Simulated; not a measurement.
# InGaAs2: a single-point run

The task is a single-point run on InGaAs2. The structure is shown as the input types it. The cell is built on a prototype (ordering on zincblende) and needn't be the phase found in nature.

Program: an electronic-structure code. Level of theory: density functional or hybrid calculation with the settings of its input, plane waves (as first typed). These are calculated values, not measurements.

3 further runs of the same task are left out: 3 that didn't finish.

### 1 The starting structure

Symmetry: R3m, No. 160, trigonal system. Conventional cell: a = 4.166 Å, b = 4.166 Å, c = 20.455 Å, α = 90.00°, β = 90.00°, γ = 120.00°. Ga (site symmetry 3m) has 4 As at 2.45 to 2.52 Å as nearest neighbours. In (site symmetry 3m) is surrounded by 4 As at 2.59 to 2.64 Å. As (site symmetry 3m) has 3 Ga at 2.52 Å and 1 In at 2.64 Å as nearest neighbours. As (site symmetry 3m) is surrounded by 1 Ga at 2.45 Å and 3 In at 2.59 Å.

Coordinates:

```xyz
4
Lattice="2.0828 1.2025 6.8182 -2.0828 1.2025 6.8182 0.0000 -2.4051 6.8182" Properties=species:S:1:pos:R:3 pbc="T T T"
Ga    2.0828    1.2025    6.8159
In    0.0000    0.0000   10.2173
As    0.0000    0.0000    7.5751
As    0.0000    0.0000   18.0057
```

### 2 Running it

File input.yaml:

```yaml
crystal:
  lattice:
    - [2.0828439992, 1.2025305436, 6.8182496381]
    - [-2.0828439992, 1.2025305436, 6.8182496381]
    - [0.0, -2.4050610872, 6.8182496381]
  atoms:
    - { symbol: Ga, position: [0.9998853149, -0.0001146851, -0.0001146851] }
    - { symbol: In, position: [0.4995097793, 0.4995097793, 0.4995097793] }
    - { symbol: As, position: [0.3703333143, 0.3703333143, 0.3703333143] }
    - { symbol: As, position: [0.8802715915, 0.8802715915, 0.8802715915] }
kpoints:
  mp_grid: { grid: [6, 6, 6] }
hamiltonian:
  xc: pbesol
scf:
  occupations: { method: fermi_dirac, width: 0.02 }
  n_extra_bands: 5
  max_iter: 65
output:
  forces: true
  stress: true
  eigenvalues: true
basis:
  ecutwfc: 160
```

On the command line:

```
$ dft run input.yaml --threads 4 --pin off --max-ram 3686MiB --backend cpu --events-out ev --progress --plain --runs-dir out
```

What happens when this is run?

The program finished normally, with warnings (cutoff below recommended). Its log warns: «basis.ecutwfc = 160 eV is below the records' recommended 420 eV ...»

Look at the input: basis.ecutwfc is 160. With so few plane waves the basis is incomplete by a wide margin. The potentials' recommended cutoff is 420 eV.

To check: delete basis.ecutwfc (the default then holds).

Of two timed runs behind this (inputs of 4 atoms), the shorter took 1.4 s of wall time and the longer 4.5 s, on 4 threads of Arm Neoverse V1. Among them: PBEsol single point, 4.5 s. The hosts were shared with other jobs. The program was a development build.
